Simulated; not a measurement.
All numbers below come from an electronic-structure code, DFT PBE, scalar-relativistic, plane waves, PAW. Settings: cutoff 420 eV, Γ-centred meshes spaced at most about 0.3 Å⁻¹, and about 0.25 Å⁻¹ or finer for metals (2π included), Gaussian smearing. No spin polarisation.

These are static total energies at zero pressure.

Compare these two cells of Ga₂SnSe₂, each relaxed at this level.

A.

Space group P-3m1 (No. 164). a = 3.737 Å, b = 3.737 Å, c = 10.782 Å, α = 90.00°, β = 90.00°, γ = 120.00°
```tsv
atom	site	symmetry	x	y	z
Ga	2d	3m.	0.3333	0.6667	0.2082
Sn	1a	-3m.	0.0000	0.0000	0.0000
Se	2d	3m.	0.3333	0.6667	0.6743
```

B.

Space group P-3m1 (No. 164). a = 3.758 Å, b = 3.758 Å, c = 11.073 Å, α = 90.00°, β = 90.00°, γ = 120.00°
```tsv
atom	site	symmetry	x	y	z
Ga	2d	3m.	0.3333	0.6667	0.2033
Sn	1a	-3m.	0.0000	0.0000	0.0000
Se	2c	3m.	0.0000	0.0000	0.6799
```

Task: Which form is favoured at zero pressure, and by what margin per atom?

Result: A is lower, by 21 meV/atom. A has space group P-3m1 (No. 164), 26.1 Å³/atom and no gap on its mesh; B has space group P-3m1 (No. 164), 27.1 Å³/atom and no gap. Counting Se atoms around Ga and Sn (those within 1.25 times the shortest such distance or 1.15 times the sum of covalent radii, 1.27 where that leaves under three; the shortest distance is added where it exceeds 1.18 times the sum of covalent radii), A has Ga 3, Sn 6 from 4.1 Å and B has Ga 3, Sn 2 from 3.5 Å. In A, Ga has 3 Se at 2.50 Å and 3 Sn at 3.11 Å; Sn is surrounded by 6 Ga at 3.11 Å; Se is surrounded by 3 Ga at 2.50 Å. In B, around Ga lie 3 Se at 2.53 Å and 3 Sn at 3.13 Å; around Sn lie 6 Ga at 3.13 Å, 2 Se at 3.54 Å and 6 Sn at 3.76 Å; Se is surrounded by 3 Ga at 2.53 Å and 1 Sn at 3.54 Å. Both come from invented guesses.

The k mesh leaves some 4 meV/atom of noise in the energy of each metallic cell. Weakly bound directions are ill-defined at this level, which has no dispersion term (P-3m1 at 26.1 Å³/atom, P-3m1 at 27.1 Å³/atom), and this can change margins and order among such cells. Cells relaxed within their symmetry can be saddle points.
